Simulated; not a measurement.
**Tl₂CrO₄ — field gradients at the nuclei**

The cell is a structure deposited in the COD whose atoms were relaxed with PBE, the cell held.

```cif
data_Tl2CrO4
_symmetry_space_group_name_H-M 'Pnma'
_symmetry_Int_Tables_number 62
_cell_length_a 7.9080
_cell_length_b 5.9130
_cell_length_c 10.7300
_cell_angle_alpha 90.000
_cell_angle_beta 90.000
_cell_angle_gamma 90.000
loop_
_atom_site_label
_atom_site_type_symbol
_atom_site_symmetry_multiplicity
_atom_site_Wyckoff_symbol
_atom_site_fract_x
_atom_site_fract_y
_atom_site_fract_z
Cr Cr 4 c 0.2245 0.2500 0.4240
Tl5 Tl 4 c 0.6764 0.2500 0.4195
Tl9 Tl 4 c 0.9882 0.2500 0.7063
O13 O 4 c 0.0163 0.2500 0.4115
O17 O 4 c 0.2780 0.2500 0.5742
O21 O 8 d 0.3025 0.0185 0.3584
```

One atom of each set is listed.

The numbers come from a DFT calculation (r2SCAN, plane waves and PAW, scalar-relativistic, 500 eV cutoff, Γ-centred 3×4×2 k-points, Fermi–Dirac smearing 0.02 eV).

Conventions: |V_zz| ≥ |V_yy| ≥ |V_xx|, η = (V_xx − V_yy)/V_zz, C_Q = eQV_zz/h.

53Cr: I = 3/2, Q = -150.0 mb; 17O: I = 5/2, Q = -25.58 mb. Nuclear quadrupole moments: year-2017 set (Pyykkö).

(1) Give the quadrupolar parameters of the distinct sites.

Answers

(1) 

```csv
site,atoms,first shell,"V_xx, V_yy, V_zz (10²¹ V/m²)",η,C_Q (MHz)
Cr,4,4 O at 1.65–1.67 Å,"-0.40, -0.59, 0.99",0.20,-3.57
Tl5,4,5 O at 2.69–2.98 Å; also 2 O at 3.32 Å,"0.58, 1.43, -2.01",0.42,–
Tl9,4,9 O at 2.69–3.22 Å,"2.51, 6.94, -9.45",0.47,–
O13,4,1 Cr at 1.65 Å; also 4 Tl at 2.69–3.22 Å,"-1.25, -2.05, 3.30",0.24,-2.04
O17,4,1 Cr at 1.67 Å; also 4 Tl at 2.69–2.98 Å,"-1.14, -1.66, 2.80",0.19,-1.73
O21,8,1 Cr at 1.66 Å; also 4 Tl at 2.82–3.32 Å,"-0.88, -1.91, 2.79",0.37,-1.73
```

At O13, O17 and O21 V_zz points along its bond to Cr (within 4°) in each case.

Tl has no stable isotope with a ground-state quadrupole moment in the table, so no C_Q is given.

The largest force is 0.5 eV/Å, so the atoms aren't at the calculated equilibrium and relaxing them would move these values. Spin–orbit coupling is left out, which by the program's warning shifts gradients at and beside Tl by some per cent, and by up to a factor of two. The database positions were far from equilibrium, so the relaxed structure may not be the compound's real one.

Timing: the run behind this (28 atoms in its input) took 3 min of wall time on one thread of Arm Neoverse V2. Command: `dft run input.yaml --threads 1 --pin off --max-ram 3072MiB --backend cpu --events-out ev --progress --plain --runs-dir out`. The host was shared, so the time is rough. The program was a development build.
